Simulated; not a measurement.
Li interstitial in EuF2

Computed with a plane-wave PAW code (scalar-relativistic, PAW set soft_2): PBEsol+U (Eu 4 eV), collinear spin, 420 eV cutoff, k-mesh 2×2×2.

The relaxed host crystal (Kohn–Sham gap 1.36 eV):

```
Eu F
1.0
     0.00000    2.89440    2.89440
     2.89440    0.00000    2.89440
     2.89440    2.89440    0.00000
Eu F
1 2
Direct
  0.00000 0.00000 0.00000
  0.25000 0.25000 0.25000
  0.75000 0.75000 0.75000
```

Supercell of 24 atoms, rows of the matrix [[0,-2,2],[0,0,2],[-2,0,2]] times the cell vectors; Li interstitial at (0.500, 0.500, 0.500) in fractions of the cell above. Atoms are relaxed at the host's cell, from a start shaken by 0.05 Å near the defect.

**Question.** How does the lattice relax around the defect, and where do the electrons go?

**Answer.** Nearest atoms to the added Li: relaxed F 2.05 Å, F 2.06 Å, F 2.06 Å, F 2.07 Å, Eu 2.71 Å, F 2.72 Å, F 2.73 Å, F 2.74 Å.

| charge | moment of the cell (μB) | moment on Li (μB) | gap of the cell on the mesh (eV) | carriers |
| --- | --- | --- | --- | --- |
| 0 | 57.00 | 0.01 | 0.26 | in a band of the host or near its edge |

On this mesh the host's own supercell has a gap of 1.36 eV.

**Question.** What do these numbers say about the valence and the carriers?

**Answer.** At charge 0 a carrier lies in a band of the host or at its edge (levels aligned by the semicore states), so it isn't shown to be bound to the defect (semilocal functionals spread carriers too far and can miss a bound one), and no level is taken from that state.

No formation energy is given, since the neutral cell holds a carrier in a band.

Caveats: bands were filled unevenly over the k points at some point of the run; open f or d shells may hold a state above the lowest; semilocal functionals make gaps too small, which shifts levels too; small supercell, so energies and levels can be off by tenths of an eV; one random start near the defect, so other minima are possible.

Lithium acts as a donor in the computed state: it is essentially Li⁺, and its valence electron goes to the host. The cell moment of 57.00 μB is one unpaired electron more than the aligned, half-filled 4f shells of divalent europium supply. An electron added to those shells would have to enter with opposite spin and lower the moment, so the carrier probably occupies europium 5d/6s conduction states, where exchange with the 4f spins favours parallel alignment. The 0.26 eV gap then separates this filled state from the next empty one and is neither a narrowed host gap nor a donor binding energy.

The empty fluorite cube offers eight equivalent fluorides, but Li⁺ is small for it. Relaxation draws four of them to 2.05–2.07 Å and leaves the next fluorides listed at 2.72 Å or more, which suggests that short, strong electrostatic contacts are favoured over even coordination. Whether lithium would make real EuF2 conducting also depends on compensating defects, such as fluoride interstitials or lithium on europium sites.

Timing: 4 of the runs behind this (inputs of 3 to 25 atoms) took 1.4 to 95 s of wall time each, on 8 threads of Intel Xeon 6975P-C (Granite Rapids). Among them: PBEsol+U cell relaxation (3 atoms), 3.3 s; PBEsol+U single point (24 atoms), 5.2 s; PBEsol+U relaxation (25 atoms), 95 s. Launch command: `dft run input.yaml --threads 8 --pin off --max-ram 14336MiB --backend cpu --events-out ev --progress --plain --runs-dir out`. The times give a sense of scale, and aren't a controlled comparison. The machines were shared, and the program was a development build.
